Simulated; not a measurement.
The cell is Al2GaSb3 as one 6-atom ordering (P3m1) on the zincblende lattice; cell and atoms were relaxed with r2SCAN. It is trigonal, P3m1 (No. 156); a = 4.361 Å, c = 10.661 Å in the conventional setting, 29.26 Å³ an atom. Al has 4 Sb at 2.67 Å; Al has 4 Sb at 2.67–2.68 Å; Ga has 4 Sb at 2.66–2.67 Å; Sb has 4 Al at 2.67–2.68 Å; Sb has 1 Ga at 2.66 Å and 3 Al at 2.67 Å; Sb has 3 Ga at 2.67 Å and 1 Al at 2.67 Å.

```
CELL_PARAMETERS angstrom
4.36095 0.00000 0.00000
-2.18047 3.77669 0.00000
0.00000 0.00000 10.66090
ATOMIC_POSITIONS crystal
Al 0.00000 0.00000 0.00037
Al 0.66667 0.33333 0.66567
Ga 0.33333 0.66667 0.33354
Sb 0.66667 0.33333 0.91672
Sb 0.33333 0.66667 0.58271
Sb 0.00000 0.00000 0.25098
```

4 runs of the program on this cell differ in the functional (and in the settings that go with it). Levels are in eV from each run's valence top; v1 is the last filled band, c1 the first empty one.

Run A, mean stress -0.2 GPa (compression positive):
```tsv
point	v4	v3	v2	v1	c1	c2
Γ	-0.86	0.00	0.00	0.00	1.79	2.64
M	-2.54	-2.40	-1.61	-1.54	2.38	2.39
K	-3.80	-1.88	-1.86	-1.85	2.84	3.16
```

Run B, mean stress -0.1 GPa (compression positive):
```tsv
point	v4	v3	v2	v1	c1	c2
Γ	-0.83	0.00	0.00	0.00	1.20	2.02
M	-2.47	-2.34	-1.57	-1.50	1.76	1.77
K	-3.69	-1.83	-1.81	-1.81	2.22	2.53
```

Run C, mean stress 0.0 GPa (compression positive):
```tsv
point	v4	v3	v2	v1	c1	c2
Γ	-0.81	0.00	0.00	0.00	0.87	1.77
M	-2.38	-2.24	-1.51	-1.44	1.48	1.50
K	-3.52	-1.75	-1.74	-1.74	1.89	2.25
```

Run D, mean stress +1.4 GPa (compression positive):
```tsv
point	v4	v3	v2	v1	c1	c2
Γ	-0.77	0.00	0.00	0.00	0.51	1.39
M	-2.27	-2.18	-1.44	-1.37	1.23	1.25
K	-3.39	-1.67	-1.66	-1.66	1.63	1.95
```

Question: Match the runs to PBE, r2SCAN, HSE06, PBE0.

Answer: A is PBE0, B is HSE06, C is r2SCAN, D is PBE. In order of the gap: PBE 0.51, r2SCAN 0.87, HSE06 1.20, PBE0 1.79 eV.

No spin polarisation and no zero-point or thermal motion; the cell was built from a prototype and may be hypothetical.

Spin-orbit coupling is left out, which matters wherever the heavy atoms make up the band edges.

The program warns that its thresholds are loose for a hybrid's stress.

The meshes of the hybrids are coarse, so their gaps aren't converged to the digits shown.

Wall-clock times with 6 atoms in the input: PBE relaxation, 3.8 s; PBE band structure, 7 s; r2SCAN relaxation, 8.5 s; r2SCAN single point, 8.7 s; HSE06 single point, 76 s; PBE0 single point, 81 s. They ran on 4 threads of AMD EPYC 9R45 (Zen 5). Launch command: `dft run input.yaml --threads 4 --pin off --max-ram 6451MiB --backend cpu --events-out ev --progress --plain --runs-dir out`. The times give a sense of scale, and aren't a controlled comparison. The hosts were shared, so the times are rough. The program was a development build.
